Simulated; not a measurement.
## Structure search for Na2Li2ZrP2

Theory: DFT PBE, scalar-relativistic, plane waves, PAW. Settings: cutoff 420 eV, Γ-centred meshes spaced at most about 0.3 Å⁻¹, and about 0.25 Å⁻¹ or finer for metals (2π included), Gaussian smearing. No spin polarisation.

The zero of energy is the elements' standard structures at the same level; no fitted shifts are applied. The references include black phosphorus.

These are static total energies at zero pressure. Larger cells and other orderings weren't all tried, so the list isn't exhaustive. The reference form of P is held partly by dispersion forces, which this level lacks.

Invented guesses were relaxed alike, and ends that match in structure were merged. ΔE counts from the first row. Coordination counts Li, Na or Zr atoms around P (for each partner element, those within 1.25 times its shortest distance or 1.15 times the sum of covalent radii, where it is the nearest in units of that sum or under 1.3; a plus sign parts groups by distance over the sum of covalent radii).

```
#             reached from  type and space group  atoms  Å³/atom  coordination  ΔE (meV/atom)  gap on mesh (eV)
1  BaLi2Mg2Ge2 type (R-3m)        R-3m (No. 166)      7     20.7         P 6+3              0              0.00
2              random cell      I4/mmm (No. 139)      7     20.2         P 2+6            289              0.00
3              random cell      I4/mmm (No. 139)      7     22.2         P 2+6            306              0.00
```

The lowest: Space group R-3m (No. 166), trigonal, a = 3.930 Å, c = 32.456 Å. Na has 3 Li at 2.96 Å and 3 P at 3.32 Å; Li has 3 P at 2.33 Å, 3 Na at 2.96 Å and 3 Zr at 3.06 Å; Zr has 6 P at 2.74 Å and 6 Li at 3.06 Å; around P lie 3 Li at 2.33 Å, 3 Zr at 2.74 Å and 3 Na at 3.32 Å. Its energy over the elements is −0.65 eV/atom. A negative formation energy is needed for stability but isn't enough: competing phases decide. An observed structure of this formula, if there is one, may be missing.

```cif
data_structure
_symmetry_space_group_name_H-M 'R-3m:H'
_symmetry_Int_Tables_number 166
_cell_length_a 3.9301
_cell_length_b 3.9301
_cell_length_c 32.4561
_cell_angle_alpha 90.000
_cell_angle_beta 90.000
_cell_angle_gamma 120.000
_cell_volume 434.15
loop_
_atom_site_label
_atom_site_type_symbol
_atom_site_symmetry_multiplicity
_atom_site_Wyckoff_symbol
_atom_site_fract_x
_atom_site_fract_y
_atom_site_fract_z
_atom_site_occupancy
Na1 Na 6 c 0.33333 0.66667 0.78887 1
Li1 Li 6 c 0.66667 0.33333 0.93654 1
Zr1 Zr 3 a 0.00000 0.00000 0.00000 1
P1 P 6 c 0.00000 0.00000 0.71418 1
```

The second: Space group I4/mmm (No. 139), tetragonal, a = 5.309 Å, c = 10.030 Å. Around Na lie 1 Na at 2.69 Å, 4 Li at 2.90 Å, 4 P at 2.98 Å and 1 Zr at 3.67 Å; around Li lie 2 P at 2.51 Å and 4 Na at 2.90 Å; Zr is surrounded by 4 P at 2.65 Å, 8 Li at 3.65 Å and 2 Na at 3.67 Å; P is surrounded by 2 Li at 2.51 Å, 2 Zr at 2.65 Å and 4 Na at 2.98 Å. Counting Li, Na or Zr atoms around P, the first has P 6+3 and the second has P 2+6. Cells relaxed within their symmetry can be saddle points.

```cif
data_structure
_symmetry_space_group_name_H-M 'I4/mmm'
_symmetry_Int_Tables_number 139
_cell_length_a 5.3086
_cell_length_b 5.3086
_cell_length_c 10.0304
_cell_angle_alpha 90.000
_cell_angle_beta 90.000
_cell_angle_gamma 90.000
_cell_volume 282.67
loop_
_atom_site_label
_atom_site_type_symbol
_atom_site_symmetry_multiplicity
_atom_site_Wyckoff_symbol
_atom_site_fract_x
_atom_site_fract_y
_atom_site_fract_z
_atom_site_occupancy
Na1 Na 4 e 0.50000 0.50000 0.36597 1
Li1 Li 4 d 0.00000 0.50000 0.25000 1
Zr1 Zr 2 b 0.50000 0.50000 0.00000 1
P1 P 4 c 0.00000 0.50000 0.00000 1
```

Some candidate types were left out of the draw beforehand, so a known form may be missing.
